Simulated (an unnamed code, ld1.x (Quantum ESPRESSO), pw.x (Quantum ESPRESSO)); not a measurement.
**From atom to crystal: PAW potential for Zr (Z = 40)**

ld1.x (Quantum ESPRESSO) 7.5 input, shortened:

```
&input
   title='Zr', zed=40., rel=1, dft='PBE', iswitch=3,
   config='[Kr] 4d2 5s0 5p0'
 /
 &inputp
   pseudotype=3, lpaw=.true., tm=.true., lloc=-1, rcloc=2.45,
   nlcc=.true., new_core_ps=.true., rcore=1.20,
   which_augfun='PSQ', rmatch_augfun_nc=.true.
 /
6
4S  1  0   2.00   0.00  1.70  1.85  0.0
5S  2  0   0.00   0.00  1.70  1.85  0.0
4P  2  1   6.00   0.00  2.45  2.65  0.0
5P  3  1   0.00   0.00  2.45  2.65  0.0
4D  3  2   2.00   0.00  2.50  3.00  0.0
4D  3  2   0.00  -0.60  2.50  3.00  0.0
 &test
   configts(1)='4s2 4p6 4d2 5s0 5p0'
 /
```

Atomic tests: cutoffs needed: 15 Ry and 21 Ry (the cutoffs (Ry, on a coarse ladder) from which the occupation-weighted sum of valence levels, in a spherical-Bessel basis at the reference potential, stays within 10 and 1 mRy of its value at 400 Ry); ghost test: no extra level below or beside the all-electron valence levels (s, p, d, f tested) (spherical-Bessel basis up to 400 Ry, 20 bohr box); configuration tests: 1 of 7 tests not solved or not reliable.

Crystal test: bcc Zr in pw.x 7.5, no spin, 13³ k-points, Fermi–Dirac smearing 0.01 Ry, cutoffs 40/320 Ry. The reference is all-electron LAPW (unnamed code) with the same functional, mesh and smearing; V0 and B0 come from Birch–Murnaghan fits to the pressures at five volumes. Errors are pseudo minus all-electron; Δ is the rms difference of the E(V) curves that follow from these fits, minima aligned, over ±6 % about the mean V0. Mesh and smearing are coarse, so the numbers serve the comparison and aren't converged zero-temperature values; the lattice is a test structure that the element need not adopt.

| V (Å³/atom) | P all-electron (GPa) | P pseudo (GPa) |
| --- | --- | --- |
| 21.920 | 4.41 | 3.65 |
| 22.497 | 1.91 | 1.24 |
| 23.074 | -0.34 | -0.93 |
| 23.651 | -2.37 | -2.90 |
| 24.228 | -4.19 | -4.65 |

All-electron: a0 = 3.582 Å (V0 = 22.98 Å³/atom), B0 = 86.4 GPa.

Pseudopotential: mean pressure error (GPa): -0.60; a0 (Å): 3.574; a0 error (%): -0.24; B0 error (%): -1.2; Δ (meV/atom): 3.1. Atomic configuration tests: 1 of 7 tests not solved or not reliable.

Q: At the middle volume, how do free energy and pressure move when the wave cutoff is lowered (ecutrho held at 320 Ry)?

A:

```csv
cutoff (Ry),shift of F (meV/atom),shift of P (GPa)
18,+100.2,-2.43
24,+22.9,-0.38
32,+1.6,-0.05
```

The run at the middle volume (84 k-points, 14 iterations) took about 22 s on one core of a shared host (Neoverse-V1, 64 threads, 503 GiB, load 12).
